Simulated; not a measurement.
**How an unstable Os3N structure lowers its energy**

Level of theory: DFT PBE, scalar-relativistic, plane waves, PAW. All cells share a 420 eV cutoff and Γ-centred k meshes spaced at most 0.3 Å⁻¹ (0.19 for metals, 2π included).

The start was the Cu3Au (L1_2) type (Pm-3m, No. 221), relaxed within its symmetry. A cell of 8 atoms (2 times the primitive one) was then disturbed at random, relaxed without symmetry and relaxed once more on a fine mesh. For metals, differences of a few meV/atom aren't resolved. Spin–orbit coupling is left out.

Before:

Space group Pm-3m (No. 221). a = 3.770 Å, b = 3.770 Å, c = 3.770 Å, α = 90.00°, β = 90.00°, γ = 90.00°
```
atom site symmetry x y z
  Os    3c    4/mm.m  0.0000  0.5000  0.5000
   N    1a m-3m  0.0000  0.0000  0.0000
```

After:

```cif
data_structure
_symmetry_space_group_name_H-M 'P1'
_symmetry_Int_Tables_number 1
_cell_length_a 3.7373
_cell_length_b 3.8374
_cell_length_c 7.9403
_cell_angle_alpha 86.773
_cell_angle_beta 87.007
_cell_angle_gamma 74.160
_cell_volume 109.30
loop_
_atom_site_label
_atom_site_type_symbol
_atom_site_symmetry_multiplicity
_atom_site_Wyckoff_symbol
_atom_site_fract_x
_atom_site_fract_y
_atom_site_fract_z
_atom_site_occupancy
Os1 Os 1 a 0.38586 0.08959 0.19953 1
Os2 Os 1 a 0.46403 0.08583 0.87295 1
Os3 Os 1 a 0.91848 0.61240 0.38202 1
Os4 Os 1 a 0.87672 0.50612 0.72775 1
Os5 Os 1 a 0.75037 0.48236 0.07279 1
Os6 Os 1 a 0.51462 0.20296 0.52532 1
N1 N 1 a 0.08762 0.05576 0.42555 1
N2 N 1 a 0.00230 0.96498 0.79409 1
```

Is this a distortion of the same structure or a reconstruction, and what lowers the energy?

A reconstruction, from Pm-3m (No. 221) to P1 (No. 1). Each Os has on average 7 Os contacts in place of 8, longer on average (2.67 → 2.67 Å); N–Os bonds form, at 2.01 Å where the closest pair was 2.67 Å apart.

What does it gain?

1123 meV/atom, with the volume going from 13.40 to 13.66 Å³/atom. Against the elements the energy goes from 1.90 to 0.77 eV/atom, so the compound stays hypothetical.

Cost: 4 runs of about 19 core-minutes in all, on Intel Xeon 6975P-C (Granite Rapids) (shared hosts).